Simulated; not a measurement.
Input

```yaml
crystal:
  lattice:
    - [3.1996586799, 0.0, 0.0]
    - [0.0, 3.1996586799, 0.0]
    - [0.0, 0.0, 3.1996586799]
  atoms:
    - { symbol: Pb, position: [0.0, 0.0, 0.0] }
hamiltonian:
  xc: blyp
  pseudopotentials:
    kind: paw
    paw:
      Pb: "pseudopotentials/Pb.paw"
basis:
  ecutwfc: 420
  fft_grid_basis: typed
kpoints:
  mp_grid: { grid: [10, 10, 10], shift: [0, 0, 0] }
magnetization:
  spin_polarized: false
scf:
  occupations: { method: fermi_dirac, width: 0.1 }
relax:
  max_steps: 60
  f_tol: 0.01
  cell: {}
```

Terminal output

```
Engine: dft, aarch64-unknown-linux-gnu
Pseudopotentials: kind: paw
Pseudopotential: Pb, paw, valence charge 14, recommended cutoff 420 eV (normal) 
Functional definition: BLYP
  parameter beta = 0.0042
  parameter a = 0.04918
  parameter b = 0.132
  parameter c = 0.2533
  parameter d = 0.349
  exchange = b88_x(beta = beta)
  correlation = lyp_c(a = a, b = b, c = c, d = d)
Crystal: 1 atoms, lattice volume = 32.758 Å³
Basis set: ecut = 420 eV, 619 PW (Γ), exchange–correlation on 48×48×48 points (8 copies of the dense FFT grid, shifted against one another)
Bands: 11, of which v1, the nominal top of the filled ones, is band 7 counted from 1 (6 counted from 0)
Symmetry: 48 space group operations
Space group: Pm-3m (ITA 221), of the structure as read, at distance tolerance 3.2e-5 Å
k-points: 56 of 1000
Non-local potential: Pb, projectors of the file, l = 0: 2, l = 1: 2, l = 2: 2, l = 3: 2
PAW form: soft (Blöchl's): semilocal exchange-correlation on the pseudo side does not see the compensation charge
PAW frozen core: Pb, regenerated for the run's functional, and the local potential with it (the file was generated under x = pbe(κ = 0.804, μ = 0.2195149727645171), c = pbe(β = 0.06672455060314922))
PAW one-centre angular grid: Pb, 590 points (default); XC on 64 Gauss nodes
Initial density: superposition of atomic densities (neutral atoms: chi_scale 0, normalization atom), corrected by the library's trained network
Initial wavefunctions: pseudopotential atomic-orbital guess
Functional: x = b88, c = lyp
SCF iter   1: F=—  HF=-11934.499117 eV  |F-HF|=—  |Δ(HF+E_count)|=         —  Δρ=4.89e-3  dr2=6.56e-3  ethr=1.77e-3  ⟨swp⟩=5.7  Hψ=4068  notcnv=0
SCF iter   2: F=—  HF=-11934.497959 eV  |F-HF|=—  |Δ(HF+E_count)|=   1.16e-3  Δρ=3.10e-3  dr2=3.22e-3  ethr=4.69e-5  ⟨swp⟩=1.0  Hψ=1064  notcnv=0
SCF iter   3: F=—  HF=-11934.497778 eV  |F-HF|=—  |Δ(HF+E_count)|=   1.80e-4  Δρ=4.10e-4  dr2=3.55e-5  ethr=2.30e-5  ⟨swp⟩=2.1  Hψ=701  notcnv=0
SCF iter   4: F=—  HF=-11934.497821 eV  |F-HF|=—  |Δ(HF+E_count)|=   4.28e-5  Δρ=1.61e-4  dr2=7.12e-6  ethr=2.54e-7  ⟨swp⟩=2.0  Hψ=1003  notcnv=0
SCF iter   5: F=—  HF=-11934.497819 eV  |F-HF|=—  |Δ(HF+E_count)|=   2.00e-6  Δρ=5.74e-5  dr2=1.22e-6  ethr=5.09e-8  ⟨swp⟩=2.0  Hψ=1004  notcnv=0
SCF iter   6: F=—  HF=-11934.497819 eV  |F-HF|=—  |Δ(HF+E_count)|=   4.90e-7  Δρ=1.58e-5  dr2=1.06e-7  ethr=8.68e-9  ⟨swp⟩=2.8  Hψ=1046  notcnv=0
SCF iter   7: F=-11934.497819 eV  HF=-11934.497819 eV  |F-HF|=2.89e-9  |Δ(HF+E_count)|=   4.49e-8  Δρ=2.83e-6  dr2=3.52e-9  ethr=7.14e-10  ⟨swp⟩=4.0  Hψ=1960  notcnv=0
SCF 1 converged in 7 iterations: F = -11934.497819 eV  dr2 = 3.52e-9
relax step   1: F+E_penalty+E_count = -11934.49781858 eV  Δ(F+E_penalty+E_count) = +0.000e0 eV  max|allowed force component| = 0.000e0 eV/Å  Δτ_max = 0.0000 Å  P = +5.064 GPa  Ω = 32.758 Å³  (7 SCF iters, dr2 threshold 1.00e-7 eV, accepted)
Crystal: 1 atoms, lattice volume = 37.419 Å³
Basis set: ecut = 420 eV, 739 PW (Γ), exchange–correlation on 48×48×48 points (8 copies of the dense FFT grid, shifted against one another)
Initial density: handed on by an earlier stage of this run
Initial wavefunctions: those handed on with the density
iter 1 solved again at ethr=1.35e-5 eV; its pass at ethr=3.10e-3 eV (dr2=1.89e-3 eV) is discarded
SCF iter   1: F=—  HF=-11934.561156 eV  |F-HF|=—  |Δ(HF+E_count)|=         —  Δρ=2.32e-3  dr2=1.94e-3  ethr=1.35e-5  ⟨swp⟩=1.3  Hψ=5939  notcnv=0
SCF iter   2: F=—  HF=-11934.561864 eV  |F-HF|=—  |Δ(HF+E_count)|=   7.08e-4  Δρ=1.27e-3  dr2=5.46e-4  ethr=1.35e-5  ⟨swp⟩=2.0  Hψ=1005  notcnv=0
SCF iter   3: F=—  HF=-11934.561828 eV  |F-HF|=—  |Δ(HF+E_count)|=   3.60e-5  Δρ=5.80e-4  dr2=1.04e-4  ethr=3.90e-6  ⟨swp⟩=2.0  Hψ=1008  notcnv=0
SCF iter   4: F=—  HF=-11934.561803 eV  |F-HF|=—  |Δ(HF+E_count)|=   2.45e-5  Δρ=1.60e-4  dr2=8.77e-6  ethr=7.43e-7  ⟨swp⟩=2.6  Hψ=999  notcnv=0
SCF iter   5: F=—  HF=-11934.561807 eV  |F-HF|=—  |Δ(HF+E_count)|=   3.75e-6  Δρ=2.07e-5  dr2=1.37e-7  ethr=6.27e-8  ⟨swp⟩=2.2  Hψ=940  notcnv=0
SCF iter   6: F=-11934.561807 eV  HF=-11934.561807 eV  |F-HF|=5.28e-11  |Δ(HF+E_count)|=   2.36e-8  Δρ=1.26e-6  dr2=4.55e-10  ethr=7.14e-10  ⟨swp⟩=4.0  Hψ=1975  notcnv=0
SCF 2 converged in 6 iterations: F = -11934.561807 eV  dr2 = 4.55e-10
relax step   2: F+E_penalty+E_count = -11934.56180701 eV  Δ(F+E_penalty+E_count) = -6.399e-2 eV  max|allowed force component| = 0.000e0 eV/Å  Δτ_max = 0.0000 Å  P = -0.006 GPa  Ω = 37.419 Å³  energy of the carried Pulay correction = -5.520e-4 eV  (6 SCF iters, dr2 threshold 1.00e-7 eV, accepted)
Initial wavefunctions: pseudopotential atomic-orbital guess (no wavefunctions were taken with the density)
iter 1 solved again at ethr=8.64e-8 eV; its pass at ethr=3.10e-3 eV (dr2=1.21e-5 eV) is discarded
SCF iter   1: F=—  HF=-11934.562325 eV  |F-HF|=—  |Δ(HF+E_count)|=         —  Δρ=1.63e-4  dr2=2.07e-6  ethr=8.64e-8  ⟨swp⟩=3.1  Hψ=5756  notcnv=0
SCF iter   2: F=—  HF=-11934.562336 eV  |F-HF|=—  |Δ(HF+E_count)|=   1.10e-5  Δρ=7.31e-5  dr2=3.44e-7  ethr=1.48e-8  ⟨swp⟩=2.0  Hψ=939  notcnv=0
SCF iter   3: F=—  HF=-11934.562340 eV  |F-HF|=—  |Δ(HF+E_count)|=   4.14e-6  Δρ=1.55e-5  dr2=1.59e-8  ethr=2.46e-9  ⟨swp⟩=1.8  Hψ=714  notcnv=0
SCF iter   4: F=—  HF=-11934.562340 eV  |F-HF|=—  |Δ(HF+E_count)|=   1.30e-7  Δρ=1.15e-6  dr2=1.86e-10  ethr=1.14e-10  ⟨swp⟩=2.9  Hψ=1026  notcnv=0
SCF iter   5: F=-11934.562340 eV  HF=-11934.562340 eV  |F-HF|=1.82e-12  |Δ(HF+E_count)|=  5.89e-10  Δρ=4.00e-8  dr2=1.48e-13  ethr=1.00e-12  ⟨swp⟩=5.7  Hψ=2451  notcnv=0
SCF 3 converged in 5 iterations: F = -11934.562340 eV  dr2 = 1.48e-13
relax step   3: F+E_penalty+E_count = -11934.56233980 eV  Δ(F+E_penalty+E_count) = -5.328e-4 eV  max|allowed force component| = 0.000e0 eV/Å  Δτ_max = 0.0000 Å  P = -0.011 GPa  Ω = 37.419 Å³  stress off target by 1.06e-2 GPa  SCF on the basis re-selected at this cell (its energy is not comparable with the rows above)  (5 SCF iters)
basis re-selected at this cell: Δ(F+E_penalty+E_count) = -5.328e-4 eV, ΔP = -0.004 GPa vs the last step (what re-selecting the basis moved, of the pressure what is left beyond the Pulay correction that the steps carried, after the strain that the cell walked since its last selection, with what the two solves' SCF thresholds leave and, on support functions, any second-order correction that the steps lacked; it is no measure of the basis error at this ecutwfc). This SCF's stress stands 1.06e-2 GPa from its target on what of the cell is left free (relax.cell.stress_tol is 5.00e-2 GPa) and its largest allowed force component is 0.00e0 eV/Å (relax.f_tol is 1.00e-2 eV/Å): within both
SCF converged after 5 iterations
Free energy (F): -11934.562340 eV
Harris-Foulkes:  -11934.562340 eV  (|F-HF|=1.82e-12)
Internal energy: -11934.538036 eV  (E = F + TS)
E sigma→0 (E₀):  -11934.550188 eV
Entropy (-TS):   -0.024304 eV (-24.304 meV/atom)
Fermi energy:    8.302957 eV
--- Per-component energies (eV) ---
  E_band       = -70.185403
  E_kinetic    = 288.922492
  E_local      = -1193.991147  (includes V_loc(G=0)·N_el)
  E_nonlocal   = 347.003641
  E_hartree    = 474.604920
  E_xc         = -217.570032
  E_vxc        = -128.569176  (∫ρ·V_xc dr)
  E_paw        = -10436.326584  (= ΣΔE_a)
  E_vpaw       = -332.761100  (= ΣTr[D̂ρ^β])
  E_aug_tail   = 0.000055  (compensation charges beyond the density's cutoff)
  E_ewald      = -1197.067006
  E_core_change = -0.114376  (= ΣΔE_core)
  E_smearing   = -0.024304  (= −TS)
  E_closure    = -0.000000  (closes the sum)
  Σ components = -11934.562340   (vs F -11934.562340, Δ=0.00e0)
--- Forces (eV/Å), atoms counted from 1 ---
  atom   1  Pb    -0.00000000    -0.00000000     0.00000000
  max |Σ_I F_I| component: 3.08e-32 eV/Å
--- Stress (GPa, compression-positive) ---
       -0.010585      -0.000000      -0.000000
       -0.000000      -0.010585      -0.000000
       -0.000000      -0.000000      -0.010585
  P = ⅓ Tr σ = -0.0106 GPa (-0.106 kbar)
--- Relaxed structure (2 steps of the walk, 2 accepted, 1 SCFs on fresh bases) ---
  F+E_penalty+E_count = -11934.56233980 eV   max|allowed force component| = 0.000e0 eV/Å   (the final SCF, on the basis selected at the relaxed cell)
  cell:  # Å, volume = 37.4191 Å³
    - [3.3447548109724674, -3.209883240645393e-35, 0.0]
    - [-3.209883240645393e-35, 3.3447548109724674, 0.0]
    - [0.0, -2.5679065925163143e-34, 3.3447548109724674]
  atoms:
    - { symbol: Pb, position: [0.0, 0.0, 0.0] }
```

Run time: the BLYP relaxation behind this took 2.4 s (wall time) on 2 threads (processor not recorded). The program was a development build.
